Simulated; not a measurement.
# ReBi in the zincblende structure

The computed numbers are results of PBE, scalar-relativistic (no spin polarisation) in a plane-wave PAW code at 420 eV, 10×10×10 k-mesh, Gaussian smearing of 0.05 eV; PAW files: the program's generated set soft_2.

```
Re Bi
1.0
     0.00000    3.10976    3.10976
     3.10976    0.00000    3.10976
     3.10976    3.10976    0.00000
Re Bi
1 1
Direct
  0.00000 0.00000 0.00000
  0.25000 0.25000 0.25000
```

The cell came from substitution into a structure type; no database entry of this phase was matched, which doesn't show that none exists.

The geometry was relaxed with PBE and stays fixed; the gap of the first row includes a band path, the others are on their meshes. A negative pressure means that the level wants a smaller cell.

```csv
level,k-mesh,gap (eV),P (GPa),rough cost (core-min)
PBE,10×10×10,metal,0.0,–
```

(1) What do the gap and the pressure become under LDA (10×10×10)?

(2) What do the gap and the pressure become under r²SCAN (10×10×10, 500 eV)?

(3) What do the gap and the pressure become under PBE with spin–orbit coupling (10×10×10)?

(4) Give the gap and the pressure for PBEsol (10×10×10).

Answers:

(1) Gap zero (metallic), pressure -5.3 GPa; cost roughly 5 core-seconds.

(2) Gap zero (metallic), pressure -1.9 GPa; cost of the order of 14 core-seconds.

(3) Gap zero (metallic), pressure 0.5 GPa; cost roughly 30 core-seconds.

(4) Gap zero (metallic), pressure -3.4 GPa; cost of the order of 5 core-seconds.

**Reading the ladder.**

To first order a pressure P at this geometry moves the equilibrium volume by ΔV/V ≈ P/B0, with B0 = 80 GPa from PBE's equation of state: PBE with spin–orbit coupling 0.48/80.2 = +0.6 %, about 30.3 Å³/atom; r²SCAN −1.94/80.2 = −2.4 %, about 29.3 Å³/atom; PBEsol −3.43/80.2 = −4.3 %, about 28.8 Å³/atom; LDA −5.31/80.2 = −6.6 %, about 28.1 Å³/atom (from 30.07). These are estimates, not relaxations, and those over 6 % overshoot where the cell shrinks, since it stiffens.

The pressures rise from LDA over PBEsol to PBE. The gradient terms favour an uneven density and so weaken the binding; PBEsol's are smaller than PBE's, and LDA has none.

Pressures are a third of the stress tensor's trace; costs are rough, on shared cores (Arm Neoverse V2).
